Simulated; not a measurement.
**Stability checks on a candidate for Al3InAs4**

The cell was found from a structure generator's guess, not taken from experiment.

Computed with DFT PBE, scalar-relativistic, plane waves, PAW. Cutoff 420 eV, Γ-centred 8×4×4 mesh (8-atom cell), Gaussian smearing of 0.02 eV, no spin polarisation.

```
CELL_PARAMETERS angstrom
4.12693 0.00000 0.00000
0.00000 4.12969 5.83855
0.00000 -4.12969 5.83855
ATOMIC_POSITIONS crystal
Al 0.00000 0.00005 0.00005
Al 0.50000 0.50055 0.99920
Al 0.50000 0.99920 0.50055
In 0.00000 0.50070 0.50070
As 0.00000 0.89112 0.36972
As 0.50000 0.36359 0.36359
As 0.00000 0.36972 0.89112
As 0.50000 0.87506 0.87506
```

The zero of energy is the elements' standard structures at the same level; no fitted shifts are applied.

Task: These tests were run: energy against the elements; random kick, then relaxation without symmetry; phonons on a 2×1×1 q mesh; elastic tensor. What do they show?

Result:

```json
{"test": "energy against the elements", "result": "−0.409 eV/atom"}
{"test": "random kick, then relaxation without symmetry", "result": "returns"}
{"test": "phonons on a 2×1×1 q mesh", "result": "no imaginary mode on the mesh, but the interpolation dips to 6i cm⁻¹ between its points"}
{"test": "elastic tensor", "result": "least eigenvalue 24 GPa"}
```

It fails none of these tests. Other phases of the system weren't compared here, so this isn't yet thermodynamic stability.

The reference form of As is held partly by dispersion forces, which this level lacks. The kick test ran on a coarse mesh. The run for the phonons used an 8×4×4 k mesh. The run for the elastic tensor used an 8×4×4 k mesh.

Wall time of the runs, where recorded: PBE single point (8 atoms), 4.9 s; PBE cell relaxation (8 atoms), 17 s; PBE phonon run, 11 min; PBE elastic-constant run (8 atoms), 12 min. They ran on 4 threads of Intel Xeon Platinum 8259CL (Skylake/Cascade Lake). Launch command: `dft run input.yaml --threads 4 --pin off --max-ram 8192MiB --backend cpu --events-out ev --progress --plain --runs-dir out`. This isn't a like-for-like benchmark. The hosts were shared, and the program was a development build.
